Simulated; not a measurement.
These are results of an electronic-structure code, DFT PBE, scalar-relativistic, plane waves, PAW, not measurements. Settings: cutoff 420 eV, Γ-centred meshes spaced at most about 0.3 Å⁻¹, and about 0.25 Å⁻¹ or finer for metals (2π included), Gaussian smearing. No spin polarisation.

Temperature and zero-point effects are left out.

Question: Order these relaxed structures of NbAl2F3 by energy, lowest first, with the energy over the lowest of them.
1.

```
Al Nb F
1.0
     5.01782    0.00000    0.00000
    -2.50891    4.34556    0.00000
     0.00000    0.00000    3.64111
Al Nb F
2 1 3
Direct
  0.33333 0.66667 0.00000
  0.66667 0.33333 0.00000
  0.00000 0.00000 0.00000
  0.50000 0.00000 0.50000
  0.50000 0.50000 0.50000
  0.00000 0.50000 0.50000
```

2.

```
Al Nb F
1.0
     2.44140    1.40954    3.94068
    -2.44140    1.40954    3.94068
     0.00000   -2.81908    3.94068
Al Nb F
2 1 3
Direct
  0.70373 0.70373 0.70373
  0.29627 0.29627 0.29627
  0.00000 0.00000 0.00000
  0.00000 0.50000 0.00000
  0.50000 0.00000 0.00000
  0.00000 0.00000 0.50000
```

Answer: 2 (0 meV/atom), 1 (588 meV/atom). Forms: cell 2 R-3m; cell 1 P6/mmm. Counting F atoms around Al and Nb (those within 1.25 times the shortest such distance or 1.15 times the sum of covalent radii, 1.27 where that leaves under three; the shortest distance is added where it exceeds 1.18 times the sum of covalent radii): cell 2 has Nb 6, Al 3; cell 1 has Nb 12 from 3.1 Å, Al 6 from 2.3 Å. Both come from invented guesses.

A magnetic state wasn't ruled out in cells without spin, among them R-3m, P6/mmm. Cells relaxed within their symmetry can be saddle points. Some structure types and database cells were kept out of the candidates from the start, so a known form may be missing.
